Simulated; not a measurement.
# RaS (NiAs type): other levels of theory at one geometry

One table from this session's results is given with a row withheld; the runs are named, their logs left out.

Method: DFT at several levels, plane waves, PAW.

1 further run of the same task is left out (it didn't finish).

**The starting structure**

Symmetry: P6_3/mmc, No. 194, hexagonal system. Conventional cell: a = 4.570 Å, b = 4.570 Å, c = 8.051 Å, α = 90.00°, β = 90.00°, γ = 120.00°. Ra (site symmetry -3m) is surrounded by 6 S at 3.32 Å. S (site symmetry -6m2) is surrounded by 6 Ra at 3.32 Å.

Coordinates:

```xyz
4
Lattice="4.5702 0.0000 0.0000 -2.2851 3.9579 0.0000 0.0000 0.0000 8.0508" Properties=species:S:1:pos:R:3 pbc="T T T"
Ra    0.0000    0.0000    0.0000
Ra    0.0000    0.0000    4.0254
S     0.0000    2.6386    2.0127
S     2.2851    1.3193    6.0381
```

This cell comes from an earlier session at PBE: 36.406 Å³/atom at -0.03 GPa, on a 8×8×4 mesh, gap on the mesh 2.49 eV.

Levels to run: PBE+SOC; r²SCAN; PBEsol; LDA. Hardware: 2 threads of an Arm CPU, shared host.

Set-up of the first run:

Contents of input.yaml:

```yaml
crystal:
  lattice:
    - [4.5701774525, 0.0, 0.0]
    - [-2.2850887263, 3.9578897736, 0.0]
    - [0.0, 0.0, 8.0508199047]
  atoms:
    - { symbol: Ra, position: [0.0, 0.0, 0.0] }
    - { symbol: Ra, position: [0.0, 0.0, 0.5] }
    - { symbol: S, position: [0.3333333333, 0.6666666667, 0.25] }
    - { symbol: S, position: [0.6666666667, 0.3333333333, 0.75] }
basis:
  ecutwfc: 600
  ecutrho_ratio: 5
kpoints:
  mp_grid: { grid: [8, 8, 4] }
hamiltonian:
  xc: pbe
scf:
  occupations: { method: gaussian, width: 0.05 }
output:
  forces: true
  stress: true
  eigenvalues: true
  populations: true
  dos: { projected: true, de: 0.02 }
magnetization:
  noncollinear: true
  spin_orbit: true
```

Steps of the session up to this table: PBE+SOC; r²SCAN; PBEsol; LDA.

One table of the session follows, with a row left open; its other results are not shown here.

| level | gap on the mesh (eV) | pressure (GPa) |
| --- | --- | --- |
| PBE | 2.49 | 0.0 |
| LDA | 2.25 | -2.9 |
| PBEsol | ? | ? |
| PBE+SOC | 2.46 | -0.1 |
| r²SCAN | 2.93 | -0.2 |

Estimate the missing values for PBEsol.

As computed: gap on the mesh (eV): 2.35; pressure (GPa): -1.8. In the column «gap on the mesh (eV)» it lies between LDA (2.25) and PBE+SOC (2.46).

The pressure runs from -2.9 GPa (LDA) to 0.0 GPa (PBE); a negative pressure means that level wants a smaller cell, a positive one a larger cell. The gap is widest with r²SCAN (2.93 eV) and narrowest with LDA (2.25 eV). Total energies of different levels have different zeros and can't be compared.

Wall-clock times with 4 atoms in the input: LDA single point, 16 s; PBEsol single point, 16 s; r2SCAN single point, 27 s; PBE single point, 66 s; PBE single point with spin-orbit coupling, 1.8 min. They ran on 2 threads (processor not recorded). Each time covers all that its run computed. The program was a development build.
